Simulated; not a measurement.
The calculation used DFT PBE, scalar-relativistic, plane waves, PAW. Settings: cutoff 420 eV, Γ-centred meshes spaced at most about 0.3 Å⁻¹, and about 0.25 Å⁻¹ or finer for metals (2π included), Gaussian smearing. No spin polarisation.

Temperature and zero-point effects are left out.

Two forms of Y2PbF2 were relaxed alike.

1.

```
Y Pb F
1.0
     4.68418    0.00000    0.00000
     0.00000    4.68418    0.00000
     0.00000    0.00000    4.61362
Y Pb F
2 1 2
Direct
  0.50000 0.00000 0.50000
  0.00000 0.50000 0.50000
  0.00000 0.00000 0.00000
  0.50000 0.50000 0.73509
  0.50000 0.50000 0.26491
```

2.

```
Y Pb F
1.0
    -1.66961    3.97752    4.14397
     1.66961   -3.97752    4.14397
     1.66961    3.97752   -4.14397
Y Pb F
2 1 2
Direct
  0.31670 0.81670 0.50000
  0.68330 0.18330 0.50000
  0.00000 0.00000 0.00000
  0.64174 0.50000 0.14174
  0.35826 0.50000 0.85826
```

Question: Which form is favoured at zero pressure, and by what margin per atom?

Answer: Cell 1 is lower, by 56 meV/atom. Cell 1 has space group P4/mmm (No. 123), 20.2 Å³/atom and no gap on its mesh; cell 2 has space group Immm (No. 71), 22.0 Å³/atom and no gap. Counting F atoms around Pb and Y (those within 1.25 times the shortest such distance or 1.15 times the sum of covalent radii; the shortest distance is added where it is long for a bond), cell 1 has Y 4, Pb 8 from 3.5 Å and cell 2 has Y 4, Pb 4 from 3.3 Å. The denser one is the lower, and pressure would at first widen the difference. Both come from invented guesses.

Spin–orbit coupling, which can matter for Pb, is left out. Cells relaxed within their symmetry can be saddle points.
